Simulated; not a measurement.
Hf4B3: a bulk modulus from differences

The structure comes from a proposed guess, relaxed at this level; another structure or a mixture of phases may lie lower.

Level of theory: DFT PBE, scalar-relativistic, plane waves, PAW. Cutoff 420 eV, Γ-centred 12×12×2 mesh (14-atom cell), Gaussian smearing of 0.10 eV, no spin polarisation.

Space group P-3m1 (No. 164). a = 3.167 Å, b = 3.167 Å, c = 23.363 Å, α = 90.00°, β = 90.00°, γ = 120.00°
| atom | site | symmetry | x | y | z |
| --- | --- | --- | --- | --- | --- |
| Hf | 2d | 3m. | 0.6667 | 0.3333 | 0.4439 |
| Hf | 2c | 3m. | 0.0000 | 0.0000 | 0.9255 |
| Hf | 2c | 3m. | 0.0000 | 0.0000 | 0.2222 |
| Hf | 2d | 3m. | 0.6667 | 0.3333 | 0.6635 |
| B | 2d | 3m. | 0.3333 | 0.6667 | 0.1490 |
| B | 2d | 3m. | 0.6667 | 0.3333 | 0.1493 |
| B | 2d | 3m. | 0.3333 | 0.6667 | 0.9999 |

The cell was set to several volumes, with shape and atoms relaxed at each where symmetry leaves them free. Pressure is positive in compression, and energies count from the lowest row. No row has a gap on its mesh.

```csv
row,V (Å³/atom),P (GPa),ΔE (meV/atom)
1,12.752,25.16,123.1
2,13.187,17.48,65.5
3,13.621,?,?
4,14.056,4.92,6.4
5,14.491,-0.05,0.0
6,14.926,-4.36,6.1
7,15.360,-8.12,23.1
8,15.940,-12.34,60.4
```

Task: Find B = −V·ΔP/ΔV from rows 4 and 6 and from rows 1 and 2, and from the two its slope B′ and its value B0 at zero pressure.

Result: Rows 4 and 6 give −(14.056 + 14.926)/2 × (-4.36 − (4.92))/(14.926 − 14.056) = 154.6 GPa at a mean pressure of 0.28 GPa. Rows 1 and 2 give −(12.752 + 13.187)/2 × (17.48 − (25.16))/(13.187 − 12.752) = 229.0 GPa at a mean pressure of 21.32 GPa. So B′ = (229.0 − 154.6)/(21.32 − (0.28)) = 3.54 and B0 = 154.6 − 3.54 × (0.28) = 153.6 GPa. A third-order Birch–Murnaghan fit to all the energies gives B0 = 154.9 GPa and B′ = 3.9.

Task: Estimate the pressure and energy of row 3.

Result: From row 5, V0 = 14.491 × (1 + (-0.05)/153.6) = 14.486 Å³/atom. Murnaghan's form P = (B0/B′)·[(V0/V)^B′ − 1] gives (153.6/3.54) × [(14.486/13.621)^3.54 − 1] = 10.57 GPa; the computed pressure is 10.76 GPa, so the estimate is off by -0.19 GPa. The work of compression from row 4, with the mean of the two pressures, gives ΔE = 6.4 + (10.57 + 4.92)/2 × (14.056 − 13.621)/160.2 × 1000 = 27.4 meV/atom (1 eV/Å³ = 160.2 GPa); the computed value is 27.4 meV/atom.

Spin–orbit coupling, which can matter for Hf, is left out. All volumes keep the k mesh of the relaxed cell. A later test with randomly moved atoms came back to the same energy, though modes that don't fit the test's cell weren't probed.

Wall times with 14 atoms in the input, where recorded: PBE cell relaxation (2 runs), 58 s to 3.7 min each; PBE fixed-volume relaxation (7 runs), 4.6 to 6.8 min each. They ran on one thread of AMD EPYC 7R43 (Zen 3). Launch command: `dft run input.yaml --threads 1 --pin off --max-ram 2560MiB --backend cpu --events-out ev --progress --plain --runs-dir out`. Each time covers all that its run computed. The hosts were shared, so the times are rough. The program was a development build.
